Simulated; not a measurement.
Input

```yaml
crystal:
  lattice:
    - [2.7094730059, 0.0, 0.0]
    - [0.0, 2.7094730059, 0.0]
    - [0.0, 0.0, 2.7094730059]
  atoms:
    - { symbol: Nb, position: [0.0, 0.0, 0.0] }
hamiltonian:
  xc: r2scan
  pseudopotentials:
    kind: paw
    paw:
      Nb: "pseudopotentials/Nb.paw"
basis:
  ecutwfc: 500
  fft_grid_basis: typed
kpoints:
  mp_grid: { grid: [6, 6, 6], shift: [0, 0, 0] }
magnetization:
  spin_polarized: false
scf:
  occupations: { method: fermi_dirac, width: 0.1 }
```

Terminal output

```
Engine: dft, aarch64-unknown-linux-gnu
Pseudopotentials: kind: paw
Pseudopotential: Nb, paw, valence charge 13, recommended cutoff 500 eV (meta_gga) 
Functional definition: r2SCAN
  parameter k0 = 0.174
  parameter k1 = 0.065
  parameter a1 = 4.9479
  exchange = r2scan_x(k0 = k0, k1 = k1, a1 = a1)
  correlation = r2scan_c
Crystal: 1 atoms, lattice volume = 19.891 Å³
Basis set: ecut = 500 eV, 485 PW (Γ), exchange–correlation on 80×80×80 points (64 copies of the dense FFT grid, shifted against one another)
Bands: 11, of which v1, the nominal top of the filled ones, is band 7 counted from 1 (6 counted from 0)
Symmetry: 48 space group operations
Space group: Pm-3m (ITA 221), of the structure as read, at distance tolerance 2.7e-5 Å
k-points: 20 of 216
Non-local potential: Nb, projectors of the file, l = 0: 3, l = 1: 2, l = 2: 2, l = 3: 1
PAW form: soft (Blöchl's): semilocal exchange-correlation on the pseudo side does not see the compensation charge
PAW frozen core: Nb, regenerated for the run's functional (the file was generated under x = pbe(κ = 0.804, μ = 0.2195149727645171), c = pbe(β = 0.06672455060314922))
PAW one-centre angular grid: Nb, 590 points (default); XC on 160 Gauss nodes
Initial density: superposition of atomic densities (neutral atoms: chi_scale 0, normalization atom), corrected by the library's trained network
Initial wavefunctions: pseudopotential atomic-orbital guess
Functional: x = r2scan, c = r2scan; τ floored in thin density (d = 2e-4 eV/Å³)
SCF iter   1: F=—  HF=-4562.621509 eV  |F-HF|=—  |Δ(HF+E_count)|=         —  Δρ=1.56e-2  dr2=1.55e-2  dr2_τ=1.60e-2  ethr=1.77e-3  ⟨swp⟩=5.1  Hψ=1336  notcnv=0
SCF iter   2: F=—  HF=-4562.633657 eV  |F-HF|=—  |Δ(HF+E_count)|=   1.21e-2  Δρ=8.51e-3  dr2=4.38e-3  dr2_τ=3.07e-4  ethr=1.19e-4  ⟨swp⟩=1.9  Hψ=453  notcnv=0
SCF iter   3: F=—  HF=-4562.636043 eV  |F-HF|=—  |Δ(HF+E_count)|=   2.39e-3  Δρ=1.05e-3  dr2=2.86e-4  dr2_τ=1.09e-4  ethr=3.37e-5  ⟨swp⟩=2.0  Hψ=252  notcnv=0
SCF iter   4: F=—  HF=-4562.635949 eV  |F-HF|=—  |Δ(HF+E_count)|=   9.40e-5  Δρ=1.55e-4  dr2=3.64e-6  dr2_τ=3.57e-7  ethr=2.20e-6  ⟨swp⟩=2.4  Hψ=341  notcnv=0
SCF iter   5: F=—  HF=-4562.635951 eV  |F-HF|=—  |Δ(HF+E_count)|=   1.73e-6  Δρ=5.35e-5  dr2=1.95e-7  dr2_τ=6.09e-8  ethr=2.80e-8  ⟨swp⟩=2.6  Hψ=328  notcnv=0
SCF iter   6: F=-4562.635951 eV  HF=-4562.635951 eV  |F-HF|=9.06e-10  |Δ(HF+E_count)|=   3.00e-7  Δρ=2.00e-6  dr2=4.52e-10  dr2_τ=7.01e-11  ethr=7.69e-10  ⟨swp⟩=2.2  Hψ=437  notcnv=0
SCF 1 converged in 6 iterations: F = -4562.635951 eV  dr2 = 4.52e-10
SCF converged after 6 iterations
Free energy (F): -4562.635951 eV
Harris-Foulkes:  -4562.635951 eV  (|F-HF|=9.06e-10)
Internal energy: -4562.595851 eV  (E = F + TS)
E sigma→0 (E₀):  -4562.615901 eV
Entropy (-TS):   -0.040100 eV (-40.100 meV/atom)
Fermi energy:    15.850581 eV
--- Per-component energies (eV) ---
  E_band       = -103.991375
  E_kinetic    = 394.727769
  E_local      = -798.802321  (includes V_loc(G=0)·N_el)
  E_nonlocal   = 121.404163
  E_hartree    = 254.526421
  E_xc         = -169.213769
  E_vxc        = -236.149746  (∫ρ·V_xc dr)
  E_paw        = -3090.872235  (= ΣΔE_a)
  E_vpaw       = -109.164178  (= ΣTr[D̂ρ^β])
  E_aug_tail   = 0.000004  (compensation charges beyond the density's cutoff)
  E_vtau       = 14.939844  (kinetic-family band-sum trace: ∫τ·v_τ [+ j·A + Jᵃ·Aᵃ] dr)
  E_ewald      = -1274.173453
  E_core_change = -0.192431  (= ΣΔE_core)
  E_smearing   = -0.040100  (= −TS)
  E_closure    = 0.000000  (closes the sum)
  Σ components = -4562.635951   (vs F -4562.635951, Δ=0.00e0)
```

Launched by

```sh
dft run input.yaml --threads 4 --pin off --max-ram 8192MiB --backend cpu --events-out ev --progress --plain --runs-dir out
```

On 4 threads of Arm Neoverse V1 (shared host) this took about 0.39 s of wall time and 0.91 s of CPU time, with 0.27 GiB at the peak.
